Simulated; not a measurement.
N started on an O site in cubic perovskite BaZrO3, 40 atoms, charge +1

The calculation used DFT, PBEsol, PAW, plane waves.

Command:

```sh
dft run in.yaml --threads 8 --pin off --max-ram 17100MiB --runs-dir r --events-out ev --progress --plain
```

The input less its lattice and atoms (starting moments on atoms near the defect: 2 μB in all):

```yaml
crystal:
  symmetry: { detect: false }
kpoints:
  mp_grid: { grid: [1, 1, 1], shift: [0.25, 0.25, 0.25] }
hamiltonian:
  xc: pbesol
total_charge: 1
magnetization:
  spin_polarized: true
scf:
  occupations: { method: fermi_dirac, width: 0.01 }
relax:
  f_tol: 0.03
  max_steps: 80
  escape_saddle: false
  adjacent_minimum: "off"
output:
  forces: true
  eigenvalues: true
  populations: true
  charged_corrections: { epsilon: 40 }
```

Start:

```
Ba Zr O N
1.0
     8.36196    0.00000    0.00000
     0.00000    8.36196    0.00000
     0.00000    0.00000    8.36196
Ba Zr O N
8 8 23 1
Direct
  0.00074 0.00114 0.00341
  0.99610 0.00016 0.49606
  0.99878 0.49684 0.99931
  0.99839 0.50109 0.50154
  0.50086 0.00120 0.99851
  0.50112 0.99903 0.50581
  0.49886 0.49595 0.99751
  0.49982 0.50478 0.49895
  0.25008 0.25352 0.25050
  0.25102 0.25125 0.74736
  0.24998 0.74568 0.24782
  0.25633 0.74991 0.74933
  0.74918 0.25120 0.24718
  0.74813 0.24915 0.74943
  0.74698 0.74827 0.25071
  0.74823 0.74926 0.74982
  0.24970 0.24779 0.99763
  0.24844 0.75326 0.00096
  0.25414 0.74917 0.50165
  0.74585 0.24756 0.00191
  0.75560 0.25128 0.49622
  0.74954 0.75006 0.00396
  0.74543 0.75075 0.50087
  0.99645 0.24966 0.24832
  0.00262 0.24780 0.75002
  0.99771 0.74449 0.25286
  0.00095 0.75260 0.75755
  0.50214 0.24913 0.24906
  0.49931 0.25083 0.75113
  0.49817 0.74994 0.24771
  0.49776 0.75033 0.75533
  0.25094 0.00056 0.24651
  0.24749 0.00499 0.74680
  0.24838 0.49749 0.25051
  0.24649 0.50060 0.75318
  0.75139 0.00299 0.25182
  0.75238 0.99933 0.74787
  0.74983 0.49581 0.24747
  0.74971 0.49742 0.74967
  0.24516 0.25655 0.49371
```

Steps:

```tsv
step	energy less the first (eV)	largest force component (eV/Å)
start	0.000	2.906
1	-0.314	1.203
2	-0.564	1.837
3	-0.641	0.699
4	-0.693	0.363
5	-0.716	0.096
6	-0.719	0.040
7	-0.720	0.064
8	-0.720	0.030
9	-0.720	0.025
```

A structure on the way, about -0.72 eV from the start:

```
Ba Zr O N
1.0
     8.36196    0.00000    0.00000
     0.00000    8.36196    0.00000
     0.00000    0.00000    8.36196
Ba Zr O N
8 8 23 1
Direct
  0.99390 0.99457 0.99951
  0.99407 0.99311 0.49975
  0.99362 0.50566 0.99978
  0.99367 0.50684 0.50018
  0.50392 0.99436 0.00005
  0.50217 0.99627 0.49964
  0.50372 0.50532 0.00026
  0.50214 0.50351 0.50024
  0.24931 0.24892 0.23876
  0.25136 0.25065 0.76097
  0.24877 0.75014 0.25078
  0.24867 0.74985 0.74923
  0.74913 0.24987 0.25061
  0.74870 0.24993 0.74903
  0.74845 0.75005 0.24967
  0.74822 0.75008 0.75014
  0.28703 0.24427 0.00004
  0.23667 0.75363 0.99986
  0.25942 0.74542 0.49993
  0.72493 0.25182 0.99984
  0.77342 0.24858 0.49979
  0.76087 0.74853 0.99983
  0.73955 0.75173 0.49983
  0.00045 0.25074 0.22601
  0.00124 0.25031 0.77200
  0.99875 0.74948 0.26043
  0.99889 0.75119 0.73905
  0.49806 0.24987 0.27995
  0.49889 0.25130 0.72051
  0.49884 0.75097 0.23747
  0.49911 0.75027 0.76203
  0.24774 0.00072 0.25829
  0.24913 0.00146 0.74150
  0.24945 0.49815 0.25032
  0.24847 0.49894 0.75106
  0.74966 0.00012 0.24688
  0.74913 0.00033 0.75308
  0.74827 0.50015 0.25055
  0.75035 0.50033 0.74925
  0.23201 0.25140 0.49988
```

End:

```xyz
40
Lattice="8.3620 0.0000 0.0000 0.0000 8.3620 0.0000 0.0000 0.0000 8.3620" Properties=species:S:1:pos:R:3 pbc="T T T"
Ba    8.3038    8.3153    8.3546
Ba    8.3143    8.3143    4.1791
Ba    8.3023    4.2257    0.0018
Ba    8.3139    4.2283    4.1806
Ba    4.2202    8.3141    0.0026
Ba    4.1882    8.3348    4.1795
Ba    4.2179    4.2224    8.3615
Ba    4.1919    4.2101    4.1821
Zr    2.0824    2.0819    1.9908
Zr    2.0965    2.0958    6.3672
Zr    2.0781    6.2741    2.0976
Zr    2.0802    6.2698    6.2640
Zr    6.2615    2.0891    2.0989
Zr    6.2565    2.0908    6.2601
Zr    6.2583    6.2709    2.0918
Zr    6.2583    6.2717    6.2689
O     2.4068    2.0526    8.3618
O     1.9534    6.3041    8.3615
O     2.2047    6.2409    4.1812
O     6.0727    2.1084    8.3617
O     6.4806    2.0747    4.1797
O     6.3900    6.2534    8.3619
O     6.1559    6.2877    4.1807
O     0.0048    2.0894    1.8958
O     0.0106    2.0939    6.4450
O     8.3502    6.2670    2.2108
O     8.3518    6.2770    6.1511
O     4.1640    2.0927    2.3379
O     4.1710    2.0958    6.0214
O     4.1702    6.2702    1.9600
O     4.1730    6.2733    6.4015
O     2.0741    0.0089    2.1620
O     2.0780    0.0152    6.1944
O     2.0759    4.1666    2.1018
O     2.0786    4.1731    6.2715
O     6.2637    8.3616    2.0649
O     6.2648    0.0020    6.2986
O     6.2610    4.1798    2.1043
O     6.2706    4.1820    6.2587
N     1.9464    2.1120    4.1803
```

Self-consistency was reached.

Time: 55 s of wall time on 8 threads of a Platinum 8375C processor, on a host shared with other runs; peak host memory 1.7 GiB.

Q: How much energy did the relaxation gain, and which atom moved most?

A: 0.72 eV in 9 steps, from a start with small random displacements (the gain also holds any tilting of the ideal host); atom 17 (O) moved 0.32 Å, the median atom 0.09 Å (drift of the whole cell removed).

The moment started at 2 μB and ended at 2.0 μB; no other spin state is shown. The one k point has no symmetry partners, which can distort the end along one axis.
